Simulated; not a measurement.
What DFT gives for YP

```
P Y
1.0
     0.00000    2.88485    2.88485
     2.88485    0.00000    2.88485
     2.88485    2.88485    0.00000
P Y
1 1
Direct
  0.00000 0.00000 0.00000
  0.50000 0.50000 0.50000
```

The numbers come from plane-wave PAW DFT: r2SCAN, no spin polarisation, 500 eV, 10×10×10 Γ-centred k points, fermi-dirac occupations (width 0.1 eV). Nothing was relaxed.

**Question.** Is the cell too large or too small?

**Answer.** The pressure is -3.8 GPa (compression positive), so with the atoms held at these fractions the cell would first shrink.

**Question.** Describe some of the short contacts.

**Answer.** P–Y at 2.88 Å: least valence density 0.23 e/Å³ and ELF 0.23 there. Both are smooth PAW fields, read partly inside the augmentation spheres.

**Question.** Give the Bader charges.

**Answer.** Bader charges in e: Y +1.89, P -1.89. In the mean Y gives up most and P takes most.

**Question.** Metal or insulator?

**Answer.** It is a metal, with about 0.073 states/eV a cell as the mean within 0.25 eV of the Fermi level, mostly P p (61 %) and Y d (36 %).

Origin: a known structure type with other elements, at an estimated volume, so it need not be a known compound.

Cost: 14 s on 1 thread of Intel(R) Xeon(R) Platinum 8488C (Sapphire Rapids) (shared host), peak memory 0.51 GiB (start from a saved density). The time holds forces, stress, Bader, DOS, bands, ELF.
